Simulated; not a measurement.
## GaSe2: competing structures

The calculation used DFT PBE, scalar-relativistic, plane waves, PAW. All cells share a 420 eV cutoff and Γ-centred k meshes spaced at most about 0.3 Å⁻¹ (about 0.25 or finer for metals, 2π included). No spin polarisation.

The zero of energy is the elements' standard structures at the same level; no fitted shifts are applied.

Temperature and zero-point effects are left out. The comparison covers the computed candidates alone. No dispersion correction is applied, so the spacing and binding between layers, chains or molecules are poorly described (P-3m1, P-6m2), and this can change margins and order among such cells. In P-3m1, P-6m2, Fm-3m, F-43m an odd number of electrons in the primitive cell allows no gap without spin; a larger cell or a magnetic state could open one. The reference form of Se is held partly by dispersion forces, which this level lacks.

Invented guesses were relaxed alike, and ends that match in structure were merged. ΔE counts from the first row. Coordination counts Se atoms around Ga (those within 1.25 times the shortest such distance or 1.15 times the sum of covalent radii, 1.27 where that leaves under three; a plus sign parts nearer from farther groups; the shortest distance is added where it exceeds 1.18 times the sum of covalent radii). The ends were matched against large subsets of the Crystallography Open Database and the Materials Project, so a missing match doesn't prove that a structure is unreported.

| # | reached from | type and space group | atoms | Å³/atom | coordination | ΔE (meV/atom) | gap on mesh (eV) | in databases |
| --- | --- | --- | --- | --- | --- | --- | --- | --- |
| 1 | VBr2 type (P-3m1) | P-3m1 (No. 164) | 3 | 26.5 | Ga 6 | 0 | 0.00 | no match |
| 2 | WSe2 type (P-6m2) | P-6m2 (No. 187) | 3 | 38.6 | Ga 6 | 184 | 0.00 | no match |
| 3 | K2Te type (Fm-3m) | fluorite, Fm-3m (No. 225) | 3 | 22.9 | Ga 8 | 367 | 0.00 | no match |
| 4 | random cell | F-43m (No. 216) | 3 | 24.8 | Ga 4+6 from 2.9 Å | 472 | 0.00 | no match |
| 5 | LaPt2 type (Fd-3m) | Fd-3m (No. 227) | 6 | 23.9 | Ga 12 from 3.4 Å | 484 | 0.00 | no match |

The lowest: Space group P-3m1 (No. 164), trigonal, a = 3.503 Å, c = 7.466 Å. Around Ga lie 6 Se at 2.59 Å; Se is surrounded by 3 Ga at 2.59 Å. Its energy over the elements is −0.20 eV/atom. Whether it is stable depends on the other phases of the system, which aren't compared here. An observed structure of this formula, if there is one, may be missing.

```xyz
3
Lattice="3.5033 0.0000 0.0000 -1.7517 3.0340 0.0000 0.0000 0.0000 7.4662" Properties=species:S:1:pos:R:3 pbc="T T T"
Ga    0.0000    0.0000    0.0000
Se    0.0000    2.0226    1.6180
Se    1.7517    1.0113    5.8483
```

The second: Space group P-6m2 (No. 187), hexagonal, a = 3.584 Å, c = 10.417 Å. Ga is surrounded by 6 Se at 2.62 Å; Se is surrounded by 3 Ga at 2.62 Å. Counting Se atoms around Ga, the first and the second both have Ga 6. Cells relaxed within their symmetry can be saddle points. Some structure types and database cells were kept out of the candidates from the start, so a known form may be missing.
